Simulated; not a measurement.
Al7Cu: balancing the decomposition

Method: DFT PBE, scalar-relativistic, plane waves, PAW. All cells share a 420 eV cutoff and Γ-centred k meshes spaced at most about 0.3 Å⁻¹ (about 0.25 or finer for metals, 2π included). No spin polarisation.

Formation energies are uncorrected and refer to the elements' standard structures at the same level.

Temperature and zero-point effects are left out.

A trial structure of Al7Cu (reached from: random cell; relaxed: space group Fm-3m (No. 225), a = 7.960 Å) has a formation energy of -0.015 eV/atom. At its composition the lowest mixture among the elements and 6 reference phases computed alike (others may be missing) consists of these:

```json
{"phase": "Al (solid)", "source": "element", "ΔE_f (eV/atom)": "0.000"}
{"phase": "Al2Cu (Fm-3m)", "source": "Materials Project", "ΔE_f (eV/atom)": "-0.185"}
```

Problem. Write the balanced decomposition and find its energy per atom, per formula unit and per mole of formula units.

Solution. Balancing Al and Cu gives Al7Cu → 5 Al + Al2Cu. The left side holds 8 atoms, and the products take 5/8 (Al) and 3/8 (Al2Cu) of them. The mixture therefore lies at 5/8 × (0.000) + 3/8 × (-0.185) = -0.069 eV/atom. The reaction energy is -0.069 − (-0.015) = -0.054 eV/atom. Times 8 atoms that is -0.432 eV per Al7Cu, and times 96.485 it is -42 kJ per mole of Al7Cu. Decomposition is downhill, so the trial structure is unstable against this mixture.
